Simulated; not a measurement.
A strain series on SnS₂ (CdI2 type): xy shear, engineering strain (angle)

SnS₂, CdI2 type, relaxed with r2SCAN+rVV10, then strained (xy shear, engineering strain (angle); angles, axes as in the cell below) with the atoms relaxed again within the symmetry that is left. Space group P-3m1 (No. 164), trigonal; a = 3.661 Å, c = 5.962 Å in the conventional setting, 23.06 Å³ an atom. Around Sn lie 6 S at 2.57 Å; around S lie 3 Sn at 2.57 Å. No spin polarisation and no zero-point or thermal motion.

```
CELL_PARAMETERS angstrom
3.66075 0.00000 0.00000
-1.83038 3.17031 0.00000
0.00000 0.00000 5.96178
ATOMIC_POSITIONS crystal
Sn 0.00000 0.00000 0.00000
S 0.33333 0.66667 0.24559
S 0.66667 0.33333 0.75441
```

Gaps are the least over each mesh (PBE 12×12×4, r2SCAN 12×12×4 when unstrained) and the special points, which keep their unstrained names.

```tsv
strain (%)	gap, PBE (eV)	gap, r2SCAN (eV)	edges, r2SCAN
-3.88	1.245	1.552	(-0.078, 1/6, 0.005) → (-0.464, 0, 0.302)
0.0	1.432	1.750	Γ–K (0.23) → (0, 0.464, 0.323)
+3.0	1.288	1.598	(0.083, 0.083, 0.005) → (0.464, -0.464, 0.307)
+5.0	1.189	1.493	(0.078, 0.083, 0.005) → (0.464, -0.466, 0.294)
```

No spin-orbit coupling is included; it can move band edges with weight on the heavy atoms by tenths of an eV.

Where an edge lies off the special points, it is a point of the mesh or the k point where a search put PBE's edge or least direct gap, reused for the other functionals, whose own edges may lie a little apart.

Coordinates of k points refer to the reciprocal vectors of the primitive cell of the runs.

Wall time of the runs with 3 atoms in the input: PBE single point (4 runs), 2.6 to 9.3 s each; r2SCAN single point (4 runs), 5.8 to 25 s each. They ran on 2 to 4 threads of various Arm Neoverse and Intel Xeon processors. Launch command of the longest: `dft run input.yaml --threads 4 --pin off --max-ram 3686MiB --backend cpu --events-out ev --progress --plain --runs-dir out`. Each time covers all that its run computed. The hosts were shared with other jobs. The program was a development build.
